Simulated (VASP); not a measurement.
# Si63C64 (a cell with a defect) in VASP: relaxation of the atoms with PBE

Aim: the relaxation of the atoms of Si63C64 (a cell with a defect) with PBE.

Program: VASP 6.6.1. These are calculated values, not measurements. Logs are shortened: lines on timing, memory, paths and dates and some standing lists are left out, and cuts for length are marked.

### 1 The structure

The cell holds a defect, 127 atoms: a = 12.377 Å, b = 12.377 Å, c = 10.129 Å, α = 90.00°, β = 90.00°, γ = 120.00°.

The cell was built by a generator and needn't be a form met in nature.

### 2 Relaxation of the atoms, PBE, collinear spin, ferromagnetic start

File INCAR:

```
ALGO = Normal
EDIFF = 1E-5
EDIFFG = -0.01
ENCUT = 420
GGA = PE
IBRION = 2
ISIF = 2
ISMEAR = 0
ISPIN = 2
ISYM = 0
LASPH = T
LCHARG = F
LORBIT = 11
LREAL = Auto
LWAVE = F
MAGMOM = 0 0 0 0 0 0 0 0 0 0 0 0 0 0 0 0 0 0 0 0 0 0 0 0 0 0 0 0 0 0 0 0 0 0 0 0 0 0 0 0 0 0 0 0 0 0 0 0 0 0 0 0 0 0 0 0 0 0 0 0 0 0 0 0.75 0 0 0.75 0 0 0 0 0 0 0 0 0 0 0 0 0 0 0 0 0 0 0 0 0 0 0 0 0 0 0 0 0 0 0 0 0 0 0 0 0 0 0 0 0 0 0 0 0 0 0 0.75 0 0 0 0 0 0 0 0 0 0 0 0.75
NCORE = 4
NELECT = 509
NELM = 60
NSW = 40
NUPDOWN = 3
PREC = Accurate
SIGMA = 0.01
```

File KPOINTS:

```
k-points
0
Gamma
  1 1 1
```

File POSCAR:

```
Si63C64
1.0
   12.3767288000      0.0000000000      0.0000000000
   -6.1883644000     10.7185615566      0.0000000000
    0.0000000000      0.0000000000     10.1289978000
Si C
63 64
Direct
    0.0833333333      0.1666666667      0.2499050000
    0.0000000000      0.0000000000      0.4998560000
    0.1666666667      0.0833333333      0.7499050000
    0.0000000000      0.2500000000     -0.0001440000
    0.0833333333      0.4166666667      0.2499050000
    0.0000000000      0.2500000000      0.4998560000
[... 119 lines left out ...]
    0.7500000000      0.7500000000      0.6872920000
    0.9166666667      0.8333333333      0.9373410000
```

Potentials or basis: VASP PAW PBE potentials, release 64 (Si, C).

Run with:

```console
> cat potpaw_PBE.64/Si/POTCAR potpaw_PBE.64/C/POTCAR > POTCAR
> mpirun -np 8 vasp_gam > vasp.out
```

OUTCAR:

```text
EDIFF = 1E-5
   EDIFFG = -0.01
   ENCUT = 420
   GGA = PE
   IBRION = 2
   ISIF = 2
   ISMEAR = 0
   ISPIN = 2
   ISYM = 0
   LASPH = T
   LORBIT = 11
   LREAL = Auto
   NELECT = 509
   NELM = 60
   NSW = 40
   NUPDOWN = 3
   PREC = Accurate

 ion  position               nearest neighbor table
   1  0.083  0.167  0.250-  68 1.90  84 1.90  64 1.90  65 1.90  17 3.09  49 3.09   5 3.09  21 3.09
                            13 3.09  61 3.09   6 3.10  22 3.10   2 3.10   4 3.10  20 3.10
   2  0.000  0.000  0.500-  77 1.90 125 1.90  65 1.90  66 1.90  18 3.09  50 3.09   6 3.09  22 3.09
                            14 3.09  62 3.09  13 3.10  61 3.10   1 3.10  51 3.10   3 3.10  63 3.10
   3  0.167  0.083  0.750-  82 1.90  66 1.90  86 1.90  67 1.90  19 3.09  51 3.09   7 3.09  23 3.09
                            15 3.09  63 3.09  16 3.10  20 3.10  18 3.10   2 3.10  22 3.10
   4  0.000  0.250  1.000- 119 1.90  71 1.90 115 1.90  68 1.90  20 3.09  52 3.09  48 3.09   8 3.09
                            24 3.09  55 3.10   7 3.10  51 3.10   1 3.10  49 3.10   5 3.10
   5  0.083  0.417  0.250-  72 1.90  88 1.90  68 1.90  69 1.90  21 3.09  53 3.09   1 3.09  25 3.09
                            49 3.09   9 3.09  10 3.10  26 3.10   6 3.10   8 3.10  24 3.10   4 3.10
   6  0.000  0.250  0.500-  65 1.90 113 1.90  69 1.90  70 1.90  22 3.09  54 3.09   2 3.09  26 3.09
                            50 3.09  10 3.09   1 3.10  49 3.10   5 3.10  55 3.10   7 3.10  51 3.10
   7  0.167  0.333  0.750-  86 1.90  70 1.90  90 1.90  71 1.90  23 3.09  55 3.09   3 3.09  27 3.09
                            51 3.09  11 3.09  20 3.10   4 3.10  24 3.10  22 3.10   6 3.10  26 3.10
   8  0.000  0.500  1.000- 123 1.90  75 1.90 119 1.90  72 1.90  24 3.09  56 3.09   4 3.09  28 3.09
                            52 3.09  12 3.09  59 3.10  11 3.10  55 3.10   5 3.10  53 3.10   9 3.10
   9  0.083  0.667  0.250-  76 1.90  92 1.90  72 1.90  73 1.90  25 3.09  57 3.09   5 3.09  29 3.09
[... 159 lines left out ...]
 114  0.750  0.000  0.687-  35 1.90  51 1.90  47 1.90  50 1.90
 115  0.917  0.083  0.937-  48 1.90   4 1.90  51 1.90
 116  0.750  0.250  0.187-  49 1.90  33 1.90  53 1.90  52 1.90
 117  0.833  0.417  0.437-  58 1.90  10 1.90  54 1.90  53 1.90
 118  0.750  0.250  0.687-  39 1.90  55 1.90  35 1.90  54 1.90
 119  0.917  0.333  0.937-   4 1.90  52 1.90   8 1.90  55 1.90
 120  0.750  0.500  0.187-  53 1.90  37 1.90  57 1.90  56 1.90
 121  0.833  0.667  0.437-  62 1.90  14 1.90  58 1.90  57 1.90
 122  0.750  0.500  0.687-  43 1.90  59 1.90  39 1.90  58 1.90
 123  0.917  0.583  0.937-   8 1.90  56 1.90  12 1.90  59 1.90
 124  0.750  0.750  0.187-  57 1.90  41 1.90  61 1.90  60 1.90
 125  0.833  0.917  0.437-  50 1.90   2 1.90  62 1.90  61 1.90
 126  0.750  0.750  0.687-  47 1.90  63 1.90  43 1.90  62 1.90
 127  0.917  0.833  0.937-  12 1.90  60 1.90  63 1.90

IMPORTANT INFORMATION: All symmetrisations will be switched off!
NOSYMM: (Re-)initialisation of all symmetry stuff for point group C_1.

----------------------------------------------------------------------------------------

                                     Primitive cell

  volume of cell :    1343.7202

  direct lattice vectors                    reciprocal lattice vectors
    12.376728800  0.000000000  0.000000000     0.080796793  0.046648050  0.000000000
    -6.188364400 10.718561557  0.000000000     0.000000000  0.093296101  0.000000000
     0.000000000  0.000000000 10.128997800     0.000000000  0.000000000  0.098726451

  length of vectors
    12.376728800 12.376728800 10.128997800     0.093296101  0.093296101  0.098726451

  position of ions in fractional coordinates (direct lattice)
     0.083333333  0.166666667  0.249905000
     0.000000000  0.000000000  0.499856000
     0.166666667  0.083333333  0.749905000
     1.000000000  0.250000000  0.999856000
     0.083333333  0.416666667  0.249905000
     1.000000000  0.250000000  0.499856000
[... 119 lines left out ...]
     0.750000000  0.750000000  0.687292000
     0.916666667  0.833333333  0.937341000

  ion indices of the primitive-cell ions
   primitive index   ion index
                 1           1
                 2           2
                 3           3
                 4           4
                 5           5
                 6           6
[... 70 lines left out ...]
                77          77
                78          78
   k-points           NKPTS =      1   k-points in BZ     NKDIM =      1   number of bands    NBANDS=    320
   number of dos      NEDOS =    301   number of ions     NIONS =    127
   total plane-waves  NPLWV = 493920
   dimension x,y,z NGX =    84 NGY =   84 NGZ =   70
   dimension x,y,z NGXF=   168 NGYF=  168 NGZF=  140
   ions per type =              63  64
   NGX,Y,Z   is equivalent  to a cutoff of  11.28, 11.28, 11.49 a.u.
[... 20 lines left out ...]
   TEBEG  =    0.0;   TEEND  =   0.0 temperature during run
   PSTRESS=    0.0 pullay stress
   NELECT =     509.0000    total number of electrons
   NUPDOWN=       3.0000    fix difference up-down
   EMIN   =  10.00;   EMAX   =-10.00  energy-range for DOS
   EFERMI =   0.00;   METHOD = LEGACY
   ISMEAR =     0;   SIGMA  =   0.01  broadening in eV -4-tet -1-fermi 0-gaus
   EFERMI_NEDOS =   21; number of points for ismear=-14 and -15
   IALGO  =     38    algorithm
   IMIX   =      4    mixing-type and parameters
     AMIX     =   0.40;   BMIX     =  1.00
     AMIX_MAG =   1.60;   BMIX_MAG =  1.00
  volume/ion in A,a.u.               =      10.58        71.40
  Fermi-wavevector in a.u.,A,eV,Ry     =   1.184526  2.238429 19.090349  1.403101
  Thomas-Fermi vector in A             =   2.320738
   LORBIT       =     11    0 simple, 1 ext, 2 COOP (PROOUT), +10 PAW based schemes
   GGA     = PE    functional components
   LHFCALC =     F    Hartree Fock is set to
   AEXX    =    0.0000 exact exchange contribution
   IVDW    =     0    specifies the selected vdW correction
   LEPSILON=     F    determine dielectric tensor
   LRPA    =     F    only Hartree local field effects (RPA)
 conjugate gradient relaxation of ions
 spin polarized calculation
 Gauss-broadening in eV      SIGMA  =   0.01
  energy-cutoff  :      420.00
  volume of cell :     1343.72
 maximum number of plane-waves:     13172
 NGX is ok and might be reduce to    84
   NGX = 41   NGY = 41   NGZ = 33

--------------------------------------- Ionic step        1  -------------------------------------------

 number of electron     508.9999988 magnetization       2.9999999

 Free energy of the ion-electron system (eV)
  ---------------------------------------------------
  ext. energy  EPLUGINS =         0.00000000
  ---------------------------------------------------
  free energy    TOTEN  =      -937.97608269 eV

  energy without entropy =     -937.97608269  energy(sigma->0) =     -937.97608269

------------------------ aborting loop because EDIFF is reached ----------------------------------------

  FORCE on cell =-STRESS in cart. coord.  units (eV):
  Direction    XX          YY          ZZ          XY          YZ          ZX
  --------------------------------------------------------------------------------------
  -------------------------------------------------------------------------------------
  Total        7.9618066      7.9617192     -0.1970178     -0.0001009      0.0000027     -0.0000053
  in kB        9.4932157      9.4931115     -0.2349130     -0.0001204      0.0000033     -0.0000063
  external PRESSURE =       6.2504714 kB  Pullay stress =       0.0000000 kB
[... 464 lines left out ...]
  FREE ENERGIE OF THE ION-ELECTRON SYSTEM (eV)
  ---------------------------------------------------
  free  energy   TOTEN  =      -938.5510623307 eV

  energy  without entropy=     -938.5510623307  energy(sigma->0) =     -938.55106233

[... ionic steps 4 to 13 ...]

--------------------------------------- Ionic step       14  -------------------------------------------

 number of electron     509.0000004 magnetization       2.9999999

------------------------ aborting loop because EDIFF is reached ----------------------------------------
[... 317 lines left out ...]
--------------------------------------- Ionic step       16  -------------------------------------------

 number of electron     509.0000003 magnetization       2.9999999

 Free energy of the ion-electron system (eV)
  ---------------------------------------------------
  ext. energy  EPLUGINS =         0.00000000
  ---------------------------------------------------
  free energy    TOTEN  =      -938.85062835 eV

  energy without entropy =     -938.85062835  energy(sigma->0) =     -938.85062835

 E-fermi :   7.9101     XC(G=0): -11.2327

 val. band max:        8.3433797353   @ k =   0.0000   0.0000   0.0000
 cond. band min:       9.1965516597   @ k =   0.0000   0.0000   0.0000
 fundamental gap:      0.8531719244
 Fermi energy:         8.4577253273

 spin component 1

 k-point     1 :       0.0000    0.0000    0.0000
  band No.  band energies     occupation
      1      -7.5118      1.00000
      2      -6.5159      1.00000
      3      -6.5021      1.00000
      4      -6.5021      1.00000
      5      -6.4546      1.00000
      6      -6.4546      1.00000
[... 258 lines left out ...]
    265      11.5114      0.00000
    266      11.5708      0.00000
 Fermi energy:         7.9101091518

 spin component 2

 k-point     1 :       0.0000    0.0000    0.0000
  band No.  band energies     occupation
      1      -7.4963      1.00000
      2      -6.5136      1.00000
      3      -6.4936      1.00000
      4      -6.4936      1.00000
      5      -6.4285      1.00000
      6      -6.4285      1.00000
[... 258 lines left out ...]
    265      11.5169      0.00000
    266      11.5760      0.00000
 [bands above 266 left out]

------------------------ aborting loop because EDIFF is reached ----------------------------------------

  FORCE on cell =-STRESS in cart. coord.  units (eV):
  Direction    XX          YY          ZZ          XY          YZ          ZX
  --------------------------------------------------------------------------------------
  -------------------------------------------------------------------------------------
  Total       15.0848132     15.0847425      3.1906839     -0.0000302      0.0000265     -0.0000024
  in kB       17.9862929     17.9862086      3.8043942     -0.0000361      0.0000316     -0.0000029
  external PRESSURE =      13.2589653 kB  Pullay stress =       0.0000000 kB
[... 142 lines left out ...]
  FREE ENERGIE OF THE ION-ELECTRON SYSTEM (eV)
  ---------------------------------------------------
  free  energy   TOTEN  =      -938.8506283459 eV

  energy  without entropy=     -938.8506283459  energy(sigma->0) =     -938.85062835

 reached required accuracy - stopping structural energy minimisation

 total charge

# of ion       s       p       d       tot
------------------------------------------
    1        0.704   0.974   0.000   1.678
    2        0.701   0.952   0.000   1.653
    3        0.704   0.973   0.000   1.677
    4        0.704   0.975   0.000   1.679
    5        0.705   0.965   0.000   1.670
    6        0.703   0.969   0.000   1.672
[... 119 lines left out ...]
  126        0.834   1.710   0.000   2.544
  127        0.862   1.629   0.000   2.491
--------------------------------------------------
tot         97.867 169.854   0.000 267.721

 magnetization (x)

# of ion       s       p       d       tot
------------------------------------------
    1       -0.002  -0.004   0.000  -0.006
    2        0.000  -0.001   0.000  -0.001
    3       -0.002  -0.004   0.000  -0.006
    4       -0.002  -0.004   0.000  -0.007
    5       -0.000  -0.000   0.000  -0.000
    6        0.000   0.001   0.000   0.001
[... 119 lines left out ...]
  126        0.001   0.009   0.000   0.009
  127        0.022   0.277   0.000   0.298
--------------------------------------------------
tot          0.095   1.431   0.000   1.526
```

Wall time 15 min (8 MPI ranks of Intel Xeon 6975P-C (Granite Rapids), shared host); peak memory 0.33 GiB.

Results:

| Quantity | Value |
| --- | --- |
| Free energy | -938.8506 eV |
| Energy gained by relaxing | 6.9 meV/atom |
| Ionic steps | 16 |
| Largest force after relaxing | 0.007 eV/Å |
| Net moment | 3.00 μB per cell |
| Site moments | Si -0.01, -0.00, +0.00, +0.01; C +0.31, +0.02, +0.03, +0.30, +0.00, +0.01, -0.00 μB |
| Valence electrons inside the program's atomic spheres | Si 1.68, 1.65, 1.67; C 2.49, 2.54, 2.53 |

Forces in eV/Å, atoms in the order of the input:
```
Si   0.000  0.001  0.003
Si   0.000  0.000  0.004
Si   0.000  0.000  0.002
Si   0.002 -0.001 -0.002
Si  -0.001 -0.001  0.000
Si  -0.002  0.000  0.002
Si   0.000 -0.002 -0.002
Si  -0.005 -0.003  0.001
Si  -0.002  0.000  0.000
Si  -0.002 -0.001  0.000
Si  -0.003 -0.002 -0.003
Si   0.000  0.002 -0.002
Si   0.001 -0.001  0.003
Si  -0.001 -0.002  0.002
Si  -0.001  0.001 -0.002
Si  -0.002 -0.001 -0.002
Si  -0.001  0.000  0.002
Si   0.001  0.002  0.002
Si  -0.002 -0.001  0.001
Si  -0.002 -0.001 -0.002
Si   0.001 -0.001  0.000
Si   0.002  0.000  0.002
Si  -0.002 -0.001  0.001
Si   0.000 -0.003 -0.002
Si   0.000  0.000 -0.005
Si   0.000 -0.001 -0.004
Si   0.003 -0.002 -0.003
Si  -0.002  0.001 -0.002
Si  -0.001  0.001  0.000
Si  -0.001  0.001 -0.004
Si   0.000  0.004 -0.003
Si   0.000  0.005  0.001
Si   0.000  0.002  0.003
Si   0.000  0.002  0.000
Si   0.002 -0.001  0.001
Si  -0.001  0.000  0.002
Si   0.002 -0.001  0.003
Si   0.004  0.002  0.000
Si   0.000  0.000 -0.004
Si   0.005 -0.003  0.001
Si   0.002  0.000  0.000
Si   0.002 -0.001  0.000
Si   0.000  0.002  0.001
Si   0.002  0.001 -0.002
Si   0.001  0.001  0.000
Si   0.001  0.001 -0.004
Si   0.001  0.001 -0.002
Si   0.002 -0.001 -0.002
Si   0.001  0.000  0.002
Si  -0.001  0.002  0.002
Si   0.000  0.000  0.002
Si   0.001  0.000  0.002
Si  -0.002 -0.001  0.003
Si  -0.004  0.002  0.000
Si   0.002 -0.001  0.001
Si   0.000  0.001  0.002
Si   0.000  0.001  0.002
Si   0.000 -0.004  0.000
Si   0.000  0.002  0.001
Si   0.000  0.002 -0.002
Si  -0.001 -0.001  0.003
Si   0.001 -0.002  0.002
Si   0.000  0.000  0.002
C    0.000  0.000  0.006
C    0.000 -0.003  0.003
C    0.000  0.000  0.003
C    0.001  0.000  0.005
C    0.000 -0.002  0.001
C    0.001 -0.001 -0.004
C   -0.001  0.002 -0.001
C    0.000  0.004  0.001
C    0.002  0.001 -0.002
C   -0.001  0.002 -0.004
C   -0.001  0.000 -0.001
C    0.002  0.001  0.000
C   -0.002  0.001  0.001
C   -0.003  0.002  0.003
C    0.001 -0.002 -0.001
C    0.003 -0.002  0.001
C   -0.002  0.001  0.001
C   -0.004 -0.002 -0.002
C    0.002  0.000 -0.001
C    0.000  0.000  0.002
C    0.000 -0.002  0.001
C   -0.001 -0.001 -0.004
C    0.001  0.002 -0.001
C    0.000  0.000  0.002
C    0.000  0.000 -0.007
C    0.000  0.000 -0.002
C    0.000  0.001  0.001
C   -0.002  0.001  0.000
C    0.000  0.000 -0.007
C   -0.002  0.000 -0.004
C    0.000  0.000  0.001
C    0.000 -0.002  0.000
C    0.000 -0.003 -0.002
C    0.000 -0.007 -0.001
C    0.000  0.001 -0.001
C    0.000  0.000  0.002
C    0.001  0.000 -0.003
C   -0.006  0.003 -0.001
C    0.000  0.000  0.002
C    0.000  0.000  0.005
C   -0.002  0.001 -0.002
C    0.001  0.002 -0.004
C    0.001  0.000 -0.001
C    0.000  0.000  0.002
C    0.000  0.000 -0.007
C    0.002  0.000 -0.004
C    0.000  0.000  0.001
C   -0.003 -0.002  0.001
C    0.002  0.001  0.001
C    0.004 -0.002 -0.002
C   -0.002  0.000 -0.001
C   -0.001  0.001  0.005
C   -0.001  0.000 -0.003
C    0.006  0.003 -0.001
C    0.000  0.000  0.002
C    0.000  0.000  0.002
C    0.000 -0.001 -0.003
C    0.000  0.004 -0.002
C    0.000  0.001  0.002
C    0.000  0.000  0.002
C    0.002  0.001  0.001
C    0.003  0.002  0.003
C   -0.001 -0.002 -0.001
C    0.000 -0.001  0.005
```

Step by step:
```tsv
step	energy change (eV)	largest force (eV/Å)	pressure (GPa)
1	0.0000	1.9398	0.63
2	-0.3853	1.1514	1.04
3	-0.5750	0.8490	0.84
4	-0.7511	0.4172	1.03
5	-0.7570	0.3267	1.08
6	-0.8397	0.1680	1.22
7	-0.8399	0.1772	1.23
8	-0.8649	0.1145	1.29
9	-0.8649	0.1145	1.29
10	-0.8725	0.0465	1.32
11	-0.8725	0.0424	1.31
12	-0.8740	0.0335	1.32
13	-0.8740	0.0337	1.32
14	-0.8745	0.0121	1.33
15	-0.8745	0.0110	1.32
16	-0.8745	0.0068	1.33
```

Caveat: the cell carries a net charge on a neutralising background, which shifts energy and pressure; the cell is charged against a uniform background, so pressure and absolute levels hang on convention; the cutoff is under 1.25 times the usual one of these potentials, so pressure, stress and relaxed cells hold a basis-set (Pulay) error; the total moment is fixed, so each spin has its own Fermi level.
